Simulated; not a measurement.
Sr₃ScB₃O₉ under strain — ⁸⁷Sr nuclear quadrupole resonance

Cell: a COD entry, relaxed with PBE at fixed cell and then changed (z stretched by 4 %, ions relaxed).

```
Sr Sc B O
1.0
     6.06750    3.50307    3.18379
    -6.06750    3.50307    3.18379
     0.00000   -7.00615    3.18379
Sr Sc B O
6 2 6 18
Direct
  0.35234 0.74016 0.84571
  0.84571 0.35234 0.74016
  0.74016 0.84571 0.35234
  0.64766 0.25984 0.15429
  0.15429 0.64766 0.25984
  0.25984 0.15429 0.64766
  0.50000 0.50000 0.50000
  0.00000 0.00000 0.00000
  0.95724 0.71215 0.62695
  0.62695 0.95724 0.71215
  0.71215 0.62695 0.95724
  0.04276 0.28785 0.37305
  0.37305 0.04276 0.28785
  0.28785 0.37305 0.04276
  0.01910 0.74558 0.82178
  0.82178 0.01910 0.74558
  0.74558 0.82178 0.01910
  0.98090 0.25442 0.17822
  0.17822 0.98090 0.25442
  0.25442 0.17822 0.98090
  0.19043 0.45773 0.93376
  0.93376 0.19043 0.45773
  0.45773 0.93376 0.19043
  0.80957 0.54227 0.06624
  0.06624 0.80957 0.54227
  0.54227 0.06624 0.80957
  0.43083 0.48574 0.21360
  0.21360 0.43083 0.48574
  0.48574 0.21360 0.43083
  0.56917 0.51426 0.78640
  0.78640 0.56917 0.51426
  0.51426 0.78640 0.56917
```

Atoms are numbered from 1 in the order listed; like atoms form one site, named after its first atom.

All values are calculated (DFT, PBE, plane waves and PAW, scalar-relativistic, 420 eV cutoff, Γ-centred 3×3×3 k-points, Fermi–Dirac smearing 0.02 eV), not measured.

⁸⁷Sr: I = 9/2, Q = 305.0 mb (year-2017 value). Static lattice, zero field.

Q: Predict the zero-field ⁸⁷Sr lines of each site.

A: For I = 9/2 and η = 0 the lines are |C_Q|/24 times 1, 2, 3 and 4; η shifts the lowest up most.

```
site             atoms  V_zz (10²¹ V/m²)  C_Q (MHz)     η  line frequencies (MHz)
  Sr  1, 2, 3, 4, 5, 6             -4.46      -32.9  0.61  2.65, 3.53, 3.80, 5.32
```

Without spin–orbit coupling (the program notes it for Sr) the gradients can shift by some per cent, and by up to a factor of two, as the program warns.

Run time: the run behind this (32 atoms in its input) needed 41 s of wall time on 4 threads of Arm Neoverse V1. The command was `dft run input.yaml --threads 4 --pin off --max-ram 8192MiB --backend cpu --events-out ev --progress --plain --runs-dir out`. The host was shared, and the program was a development build.
